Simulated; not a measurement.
## BaZnF$_{4}$: relaxation

The command:

```bash
dft run input.yaml --threads 2 --pin off --max-ram 3584MiB --backend cpu --events-out ev --progress --plain --runs-dir out
```

Input:

```yaml
crystal:
  lattice:
    - [4.2439689, 0.00540925, 0.06328607]
    - [2.11260879, -7.37478689, -0.15598964]
    - [-0.08814459, -0.15077707, -6.00871463]
  atoms:
    - { symbol: Ba, position: [0.840646, 0.314079, 0.548666] }
    - { symbol: Ba, position: [0.167378, 0.73096, 0.058593] }
    - { symbol: Zn, position: [0.38842, 0.198273, 0.022196] }
    - { symbol: Zn, position: [0.570144, 0.817518, 0.479642] }
    - { symbol: F, position: [0.296183, 0.374317, 0.792057] }
    - { symbol: F, position: [0.70222, 0.591447, 0.301048] }
    - { symbol: F, position: [0.350442, 0.323896, 0.266882] }
    - { symbol: F, position: [0.687734, 0.66577, 0.754501] }
    - { symbol: F, position: [0.431162, 0.056289, 0.660393] }
    - { symbol: F, position: [0.506082, 0.925303, 0.200524] }
    - { symbol: F, position: [0.889782, 0.168994, 0.961717] }
    - { symbol: F, position: [0.114171, 0.828878, 0.53045] }
kpoints:
  mp_grid: { grid: [5, 3, 3], shift: [0.5, 0.0, 0.5] }
magnetization:
  spin_polarized: false
scf:
  occupations: { method: cold, width: 0.0369 }
  lower_state_search: "off"
hamiltonian:
  pseudopotentials: { kind: paw }
  xc: lda
basis:
  ecutwfc: 420
  fft_grid_basis: typed
relax:
  max_steps: 80
  cell: { p_target: 0.0 }
  f_tol: 0.03
output:
  forces: true
  stress: true
  eigenvalues: true
  populations: true
  elf: true
  write_potential: true
  volumetric_format: npy
  dos:
    e_range: [-12, 8]
    de: 0.05
    projected: { site_lists: { Ba: [Ba], F: [F], Zn: [Zn] } }
  bader: false
checkpoint:
  read: saved_state
```

Origin of the cell: a known structure type with other elements, at an estimated volume, so it need not be a known compound.

The saved state is a converged single point of the same cell.

Steps («new basis» is an SCF on plane waves selected anew at the same cell):

```json
{"step": "1", "ΔF (meV/atom)": "0.0", "max force component (eV/Å)": "3.066", "P (GPa)": "-3.04", "volume (Å³)": "187.97", "SCF iterations": "6", "step was": "accepted"}
{"step": "2", "ΔF (meV/atom)": "-94.5", "max force component (eV/Å)": "1.929", "P (GPa)": "-1.55", "volume (Å³)": "177.46", "SCF iterations": "9", "step was": "accepted"}
{"step": "3", "ΔF (meV/atom)": "-157.7", "max force component (eV/Å)": "0.291", "P (GPa)": "-0.39", "volume (Å³)": "169.32", "SCF iterations": "9", "step was": "accepted"}
{"step": "4", "ΔF (meV/atom)": "-160.7", "max force component (eV/Å)": "0.069", "P (GPa)": "0.20", "volume (Å³)": "168.30", "SCF iterations": "7", "step was": "accepted"}
{"step": "5", "ΔF (meV/atom)": "-161.0", "max force component (eV/Å)": "0.091", "P (GPa)": "-0.06", "volume (Å³)": "168.20", "SCF iterations": "6", "step was": "accepted"}
{"step": "6", "ΔF (meV/atom)": "-161.0", "max force component (eV/Å)": "0.013", "P (GPa)": "-0.05", "volume (Å³)": "168.58", "SCF iterations": "6", "step was": "accepted"}
{"step": "7", "ΔF (meV/atom)": "-161.1", "max force component (eV/Å)": "0.003", "P (GPa)": "0.00", "volume (Å³)": "168.39", "SCF iterations": "7", "step was": "accepted"}
{"step": "8", "ΔF (meV/atom)": "-156.8", "max force component (eV/Å)": "0.002", "P (GPa)": "-0.60", "volume (Å³)": "168.39", "SCF iterations": "8", "step was": "new basis"}
{"step": "9", "ΔF (meV/atom)": "-157.6", "max force component (eV/Å)": "0.006", "P (GPa)": "-0.05", "volume (Å³)": "167.05", "SCF iterations": "6", "step was": "accepted"}
{"step": "10", "ΔF (meV/atom)": "-157.7", "max force component (eV/Å)": "0.001", "P (GPa)": "0.00", "volume (Å³)": "166.90", "SCF iterations": "7", "step was": "accepted"}
{"step": "11", "ΔF (meV/atom)": "-157.0", "max force component (eV/Å)": "0.001", "P (GPa)": "-0.06", "volume (Å³)": "166.90", "SCF iterations": "6", "step was": "new basis"}
{"step": "12", "ΔF (meV/atom)": "-157.1", "max force component (eV/Å)": "0.001", "P (GPa)": "-0.01", "volume (Å³)": "166.74", "SCF iterations": "7", "step was": "accepted"}
{"step": "13", "ΔF (meV/atom)": "-157.0", "max force component (eV/Å)": "0.001", "P (GPa)": "-0.01", "volume (Å³)": "166.74", "SCF iterations": "5", "step was": "new basis"}
```

Before:

Space group P1 (No. 1); the run's cell has a = 4.244 Å, b = 7.673 Å, c = 6.011 Å, α = 87.69°, β = 91.70°, γ = 74.11°. Shortest distances: F–Zn 1.78 Å, Ba–F 2.47 Å, F–F 2.51 Å, Ba–Zn 3.20 Å.

After:

Space group Cmc2_1 (No. 36); the run's cell has a = 4.131 Å, b = 7.378 Å, c = 5.699 Å, α = 89.99°, β = 90.00°, γ = 73.74°. Shortest distances: F–Zn 1.94 Å, F–F 2.51 Å, Ba–F 2.58 Å, Ba–Zn 3.44 Å.

```
CELL_PARAMETERS angstrom
4.13088 -0.00003 -0.00026
2.06542 -7.08251 -0.00104
-0.00044 -0.00054 -5.69909
ATOMIC_POSITIONS crystal
Ba 0.84906 0.29226 0.54212
Ba 0.14171 0.70695 0.04216
Zn 0.40693 0.17652 0.00391
Zn 0.58379 0.82278 0.50395
F 0.29512 0.40013 0.79892
F 0.69560 0.59917 0.29906
F 0.32425 0.34187 0.27477
F 0.66646 0.65744 0.77489
F 0.46549 0.05940 0.67542
F 0.52525 0.93987 0.17540
F 0.91861 0.15315 0.99304
F 0.07209 0.84620 0.49304
```

* Free energy lowered by: 157.0 meV/atom
* Volume change: -11.30 %
* Final pressure: -0.01 GPa
* Relaxation steps listed: 13
* Formation energy (elements under the same functional, gases as molecules, uncorrected): -3.331 eV/atom

The run took 4.2 min on 2 threads of Arm Neoverse V2, with other jobs on the host, peak memory 0.63 GiB, from a saved density.
